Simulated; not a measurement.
Input and command of a plane-wave DFT calculation:

```yaml
crystal:
  lattice:
    - [5.0182910876, 0.0, 0.0]
    - [0.0, 3.3209279256, 0.0]
    - [0.0, 0.0, 5.123717371]
  atoms:
    - { symbol: Te, position: [0.75, 0.0, 0.687] }
    - { symbol: Te, position: [0.25, 0.0, 0.313] }
    - { symbol: Pt, position: [0.75, 0.5, 0.188] }
    - { symbol: Pt, position: [0.25, 0.5, 0.812] }
basis:
  ecutwfc: 420
kpoints:
  mp_grid: { grid: [4, 6, 4] }
hamiltonian:
  xc: pbe
scf:
  occupations: { method: gaussian, width: 0.1 }
  lower_state_search: "off"
output:
  forces: true
  stress: true
  eigenvalues: true
relax:
  adjacent_minimum: "off"
  f_tol: 0.04
  max_steps: 70
  cell: { stress_tol: 0.4 }
```

```bash
dft run input.yaml --threads 1 --pin off --max-ram 2560MiB --backend cpu --events-out ev --progress --plain --runs-dir out
```

Processor: Arm Neoverse N1, 1 thread, on a host shared with other jobs.

How long does it run, and how much memory does it take?

About 2.5 min on 1 thread of Arm Neoverse N1, on a shared host, peak memory 0.41 GiB. It solves 41 bands at 36 k points (the mesh reduced by the symmetry that the task leaves, which can be less than the crystal's) with about 1559 plane waves (on the last cell), in 78 SCF iterations over 12 ionic steps.
